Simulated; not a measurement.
# Cs2SeBr6 (element-swapped structure, charge -2): how the settings move a single-point run

Question: which choices in the input matter for Cs2SeBr6 (element-swapped structure, charge -2)?

Computed with an electronic-structure code (reference: DFT PBE, plane waves, PAW, scalar-relativistic, no spin polarisation, unless a step's input says otherwise).

1 further run of the same task is left out (set aside as unsound or not needed).

**1. Starting point**

Symmetry: Fm-3m, No. 225, cubic system. The conventional cell has a = 10.738 Å, b = 10.738 Å, c = 10.738 Å, α = 90.00°, β = 90.00°, γ = 90.00°. Se (site symmetry m-3m) has 6 Br at 2.58 Å as nearest neighbours. Cs (site symmetry -43m) is surrounded by 12 Br at 3.80 Å. Around Br (site symmetry 4mm) lie 1 Se at 2.58 Å.

As a file:

```cif
data_structure
_symmetry_space_group_name_H-M 'P 1'
_symmetry_Int_Tables_number 1
_cell_length_a 7.5929
_cell_length_b 7.5929
_cell_length_c 7.5929
_cell_angle_alpha 60.000
_cell_angle_beta 60.000
_cell_angle_gamma 60.000
_cell_volume 309.53
loop_
_atom_site_label
_atom_site_type_symbol
_atom_site_fract_x
_atom_site_fract_y
_atom_site_fract_z
_atom_site_occupancy
Se1 Se 0.00000 0.00000 0.00000 1
Cs1 Cs 0.25000 0.25000 0.25000 1
Cs2 Cs 0.75000 0.75000 0.75000 1
Br1 Br 0.76000 0.24000 0.24000 1
Br2 Br 0.24000 0.76000 0.24000 1
Br3 Br 0.24000 0.76000 0.76000 1
Br4 Br 0.76000 0.24000 0.76000 1
Br5 Br 0.24000 0.24000 0.76000 1
Br6 Br 0.76000 0.76000 0.24000 1
```

**2. Baseline**

Contents of input.yaml:

```yaml
crystal:
  lattice:
    - [0.0, 5.368964, 5.368964]
    - [5.368964, 0.0, 5.368964]
    - [5.368964, 5.368964, 0.0]
  atoms:
    - { symbol: Se, position: [0.0, 0.0, 0.0] }
    - { symbol: Cs, position: [0.25, 0.25, 0.25] }
    - { symbol: Cs, position: [0.75, 0.75, 0.75] }
    - { symbol: Br, position: [0.76, 0.24, 0.24] }
    - { symbol: Br, position: [0.24, 0.76, 0.24] }
    - { symbol: Br, position: [0.24, 0.76, 0.76] }
    - { symbol: Br, position: [0.76, 0.24, 0.76] }
    - { symbol: Br, position: [0.24, 0.24, 0.76] }
    - { symbol: Br, position: [0.76, 0.76, 0.24] }
  symmetry: { tolerance: 0.0003 }
kpoints:
  mp_grid: { grid: [3, 3, 3], shift: [0, 0, 0] }
magnetization:
  spin_polarized: false
scf:
  occupations: { method: fermi_dirac }
hamiltonian:
  pseudopotentials: { kind: paw }
  xc: pbe
total_charge: -2
basis:
  ecutwfc: 420
output:
  forces: true
  stress: true
  eigenvalues: true
```

Command:

```console
$ dft run input.yaml --threads 1 --pin off --max-ram 2560MiB --backend cpu --events-out ev --progress --plain --runs-dir out
```

Output (excerpt; [...] marks lines left out):

```text
Warning: RAYON_NUM_THREADS=1 ignored (pool sized by the plan → 1); use --threads N
[...]
Pseudopotentials: kind: paw
Pseudopotential: Se, paw, valence charge 16, recommended cutoff 420 eV (normal), Se.paw
Pseudopotential: Cs, paw, valence charge 9, recommended cutoff 420 eV (normal), Cs.paw
Pseudopotential: Br, paw, valence charge 7, recommended cutoff 420 eV (normal), Br.paw
Functional definition: PBE
[...]
Crystal: 9 atoms, lattice volume = 309.529 Å³
Basis set: ecut = 420 eV, 5985 PW (Γ), exchange–correlation on 108×108×108 points (8 copies of the dense FFT grid, shifted against one another)
Bands: 48, of which v1, the nominal top of the filled ones, is band 39 counted from 1 (38 counted from 0)
Symmetry: 48 space group operations
Space group: Fm-3m (ITA 225), of the structure as read, at distance tolerance 2.0e-3 Å
k-points: 4 of 27
[...]
SCF iter   1: F=—  HF=-33508.695251 eV  |F-HF|=—  |Δ(HF+E_count)|=         —  Δρ=2.69e-2  dr2=5.17e0  ethr=1.77e-3  ⟨swp⟩=11.8  Hψ=1072  notcnv=0
[...]
SCF iter  10: F=-33506.985956 eV  HF=-33506.985956 eV  |F-HF|=3.30e-8  |Δ(HF+E_count)|=   4.62e-7  Δρ=2.34e-6  dr2=2.16e-8  ethr=1.28e-10  ⟨swp⟩=10.8  Hψ=1014  notcnv=0
[...]
SCF converged after 10 iterations
Free energy (F): -33506.985956 eV
[...]
E sigma→0 (E₀):  -33506.905486 eV
Entropy (-TS):   -0.160939 eV (-17.882 meV/atom)
Fermi energy:    6.465680 eV
[...]
--- Forces (eV/Å), atoms counted from 1 ---
  atom   1  Se     0.00000000    -0.00000000    -0.00000000
  atom   2  Cs     0.00000000    -0.00000000     0.00000000
  atom   3  Cs     0.00000000    -0.00000000     0.00000000
  atom   4  Br     1.92467526     0.00000000    -0.00000000
  atom   5  Br     0.00000000     1.92467526    -0.00000000
  atom   6  Br    -1.92467526     0.00000000    -0.00000000
  atom   7  Br     0.00000000    -1.92467526     0.00000000
  atom   8  Br     0.00000000     0.00000000     1.92467526
[...]
--- Stress (GPa, compression-positive) ---
        4.041573      -0.000000      -0.000000
       -0.000000       4.041573       0.000000
       -0.000000      -0.000000       4.041573
  P = ⅓ Tr σ = 4.0416 GPa (40.416 kbar)
--- Band table (eV) ---
[...]
```

Wall time 5.8 s (1 thread of Arm Neoverse V2, shared host); peak memory 0.54 GiB.

**3. Changing settings: chi_scale 0.3, scf.algorithm direct_min**

input.yaml: that of step 2 with these lines changed.

```diff
@@ -22,2 +22,4 @@
   occupations: { method: fermi_dirac }
+  initial_density: { chi_scale: 0.3 }
+  algorithm: direct_min
 hamiltonian:
```

Command:

```console
$ dft run input.yaml --threads 1 --pin off --max-ram 2560MiB --backend cpu --events-out ev --progress --plain --runs-dir out
```

Output (excerpt; [...] marks lines left out):

```text
Warning: RAYON_NUM_THREADS=1 ignored (pool sized by the plan → 1); use --threads N
[...]
[... 5 set-up lines as earlier in the session ...]
[...]
Crystal: 9 atoms, lattice volume = 309.529 Å³
Basis set: ecut = 420 eV, 5985 PW (Γ), exchange–correlation on 108×108×108 points (8 copies of the dense FFT grid, shifted against one another)
Bands: 48, of which v1, the nominal top of the filled ones, is band 39 counted from 1 (38 counted from 0)
[... 2 set-up lines as earlier in the session ...]
k-points: 4 of 27
[...]
Free energy (F): -33506.985956 eV
[...]
E sigma→0 (E₀):  -33506.905484 eV
Entropy (-TS):   -0.160943 eV (-17.883 meV/atom)
Fermi energy:    6.465629 eV
[...]
--- Forces (eV/Å), atoms counted from 1 ---
  atom   1  Se     0.00000000    -0.00000000     0.00000000
  atom   2  Cs     0.00000000     0.00000000    -0.00000000
  atom   3  Cs    -0.00000000     0.00000000    -0.00000000
  atom   4  Br     1.92474144    -0.00000000    -0.00000000
  atom   5  Br    -0.00000000     1.92474144     0.00000000
  atom   6  Br    -1.92474144     0.00000000    -0.00000000
  atom   7  Br     0.00000000    -1.92474144     0.00000000
  atom   8  Br     0.00000000     0.00000000     1.92474144
[...]
--- Stress (GPa, compression-positive) ---
        4.042232       0.000000      -0.000000
       -0.000000       4.042232       0.000000
       -0.000000       0.000000       4.042232
  P = ⅓ Tr σ = 4.0422 GPa (40.422 kbar)
--- Band table (eV) ---
[...]
```

Wall time 31 s (1 thread of Arm Neoverse V2, shared host); peak memory 0.57 GiB.

Same state: the changed start and solver leaves the energy within 0.5 meV/atom. Cost: 9 SCF cycles against 10, 31 s against 5.8 s.

**4. Changing settings: eigensolver.kind davidson, xc rpbe**

input.yaml: that of step 2 with these lines changed.

```diff
@@ -22,5 +22,6 @@
   occupations: { method: fermi_dirac }
+  eigensolver: { kind: davidson }
 hamiltonian:
   pseudopotentials: { kind: paw }
-  xc: pbe
+  xc: rpbe
 total_charge: -2
```

Command:

```console
$ dft run input.yaml --threads 1 --pin off --max-ram 2560MiB --backend cpu --events-out ev --progress --plain --runs-dir out
```

Output (excerpt; [...] marks lines left out):

```text
Warning: RAYON_NUM_THREADS=1 ignored (pool sized by the plan → 1); use --threads N
[...]
[... 4 set-up lines as earlier in the session ...]
Functional definition: RPBE
[...]
Crystal: 9 atoms, lattice volume = 309.529 Å³
Basis set: ecut = 420 eV, 5985 PW (Γ), exchange–correlation on 108×108×108 points (8 copies of the dense FFT grid, shifted against one another)
Bands: 48, of which v1, the nominal top of the filled ones, is band 39 counted from 1 (38 counted from 0)
[... 2 set-up lines as earlier in the session ...]
k-points: 4 of 27
[...]
SCF converged after 10 iterations
Free energy (F): -33569.279573 eV
[...]
E sigma→0 (E₀):  -33569.196297 eV
Entropy (-TS):   -0.166554 eV (-18.506 meV/atom)
Fermi energy:    6.625063 eV
[...]
--- Forces (eV/Å), atoms counted from 1 ---
  atom   1  Se     0.00000000    -0.00000000    -0.00000000
  atom   2  Cs    -0.00000000     0.00000000     0.00000000
  atom   3  Cs    -0.00000000     0.00000000     0.00000000
  atom   4  Br     2.01313540    -0.00000000     0.00000000
  atom   5  Br     0.00000000     2.01313540     0.00000000
  atom   6  Br    -2.01313540     0.00000000    -0.00000000
  atom   7  Br     0.00000000    -2.01313540     0.00000000
  atom   8  Br     0.00000000     0.00000000     2.01313540
[...]
--- Stress (GPa, compression-positive) ---
        5.716473      -0.000000      -0.000000
       -0.000000       5.716473       0.000000
       -0.000000       0.000000       5.716473
  P = ⅓ Tr σ = 5.7165 GPa (57.165 kbar)
--- Band table (eV) ---
[...]
```

It took 7.8 s on 1 thread of Arm Neoverse V2, shared host; peak memory 0.54 GiB.

After a change of functional the difference of the totals has no physical meaning; the pressure goes from 4.0 to 5.7 GPa and the largest force goes from 1.92 to 2.01 eV/Å. At this fixed cell a higher pressure means that this functional prefers a larger volume than the reference.

**5. A run with other settings**

input.yaml: that of step 2 with these lines changed.

```diff
@@ -22,2 +22,3 @@
   occupations: { method: fermi_dirac }
+  max_iter: 75
 hamiltonian:
@@ -28,2 +29,3 @@
   ecutwfc: 420
+  ecutrho_ratio: 2
 output:
```

Command:

```console
$ dft run input.yaml --threads 1 --pin off --max-ram 2560MiB --backend cpu --events-out ev --progress --plain --runs-dir out
```

Output (excerpt; [...] marks lines left out):

```text
Warning: basis.ecutrho_ratio = 2 (ecutrho = 840 eV) is below the records' recommended 1680 eV
settings of this run that can trade accuracy for cost: basis.ecutrho_ratio < 4. Do not mix this run's numbers with those of runs without the same settings; the input reference describes each key
Warning: RAYON_NUM_THREADS=1 ignored (pool sized by the plan → 1); use --threads N
[...]
[... 5 set-up lines as earlier in the session ...]
[...]
Crystal: 9 atoms, lattice volume = 309.529 Å³
Basis set: ecut = 420 eV, 5985 PW (Γ), exchange–correlation on 96×96×96 points (8 copies of the dense FFT grid, shifted against one another)
[...]
SCF converged after 10 iterations
Free energy (F): -33506.994942 eV
[...]
E sigma→0 (E₀):  -33506.914470 eV
Entropy (-TS):   -0.160944 eV (-17.883 meV/atom)
Fermi energy:    6.465750 eV
[...]
--- Forces (eV/Å), atoms counted from 1 ---
  atom   1  Se    -0.00000000    -0.00000000     0.00000000
  atom   2  Cs    -0.00000000     0.00000000    -0.00000000
  atom   3  Cs    -0.00000000     0.00000000    -0.00000000
  atom   4  Br     1.92680072    -0.00000000     0.00000000
  atom   5  Br     0.00000000     1.92680072    -0.00000000
  atom   6  Br    -1.92680072     0.00000000    -0.00000000
  atom   7  Br    -0.00000000    -1.92680072     0.00000000
  atom   8  Br    -0.00000000     0.00000000     1.92680072
[...]
--- Stress (GPa, compression-positive) ---
        4.082796       0.000000      -0.000000
        0.000000       4.082796      -0.000000
        0.000000      -0.000000       4.082796
  P = ⅓ Tr σ = 4.0828 GPa (40.828 kbar)
--- Band table (eV) ---
[...]
settings of this run that can trade accuracy for cost: basis.ecutrho_ratio < 4. Do not mix this run's numbers with those of runs without the same settings; the input reference describes each key
```

Wall time 7.2 s (1 thread of Arm Neoverse V2, shared host); peak memory 0.52 GiB.

**6. Checking the result**

The run converged and reported no error, with warnings (cutoff below recommended). Its log warns: «basis.ecutrho_ratio = 2 (ecutrho = 840 eV) is below the records' recommended 1680 eV»

In the input, basis.ecutrho_ratio is 2. What could go wrong: density grid too coarse. No harm here: the energy lies within 1 meV an atom of the sound run's.

To undo it: delete basis.ecutrho_ratio (the default then holds).

Changing the numerical grids moves the energy by -1.0 meV/atom. The log warns that the cutoff is under what these potentials recommend, so the shift holds truncation error.

**7. All runs together**

| run | ending | energy change | pressure (GPa) | gap (eV) | force (eV/Å) | cycles | time |
| --- | --- | --- | --- | --- | --- | --- | --- |
| reference | converged | 0 | 4.0 | 0.00 | 1.92 | 10 | 5.8 s |
| 1: chi_scale 0.3, scf.algorithm direct_min | converged | 0.0 meV/atom | 4.0 | 0.00 | 1.92 | 9 | 31 s |
| 2: eigensolver.kind davidson, xc rpbe | converged | not comparable | 5.7 | 0.00 | 2.01 | 10 | 7.8 s |
| 3: ecutrho_ratio 2 | converged | -1.0 meV/atom | 4.1 | 0.00 | 1.93 | 10 | 7.2 s |

Residual by cycle in the longest SCF loop of each run; runs are numbered as in the table. The quantity is the density residual dr2, in eV.

| cycle | reference | run 1 | run 2 | run 3 |
| --- | --- | --- | --- | --- |
| 1 | 5.17 | 402 | 4.93 | 5.17 |
| 2 | 0.793 | 1.1e3 | 0.795 | 0.789 |
| 3 | 0.617 | 5.37 | 0.633 | 0.613 |
| 4 | 0.158 | 0.0333 | 0.181 | 0.156 |
| 5 | 0.0176 | 3.3e-4 | 0.0123 | 0.0175 |
| 6 | 0.00153 | 5.0e-5 | 0.00141 | 0.00149 |
| 7 | 7.9e-5 | 6.6e-6 | 9.8e-5 | 7.5e-5 |
| 8 | 7.4e-6 | 6.8e-7 | 2.2e-5 | 7.2e-6 |
| 9 | 3.8e-7 | 7.2e-9 | 4.7e-7 | 3.8e-7 |
| 10 | 2.2e-8 | - | 5.1e-8 | 2.2e-8 |

Of the converged runs whose energies compare with the reference's, «ecutrho_ratio 2» moves the energy most (-1.0 meV/atom) and «chi_scale 0.3, scf.algorithm direct_min» least (0.0 meV/atom). Run 3 ran under the cutoff that the potentials recommend, as the log warns, so basis error is mixed into its values. Of the variants the dearest is «chi_scale 0.3, scf.algorithm direct_min» (31 s), the cheapest «ecutrho_ratio 2» (7.2 s), on a shared host.

Caveats on the reference run: its mesh is coarse for a cell with so small a gap or none; the charged cell sits in a uniform background, which enters energy and pressure; the cell is far from equilibrium (4 GPa, forces up to 1.9 eV/Å), so its values aren't those of the relaxed material; the structure is made up and not relaxed.
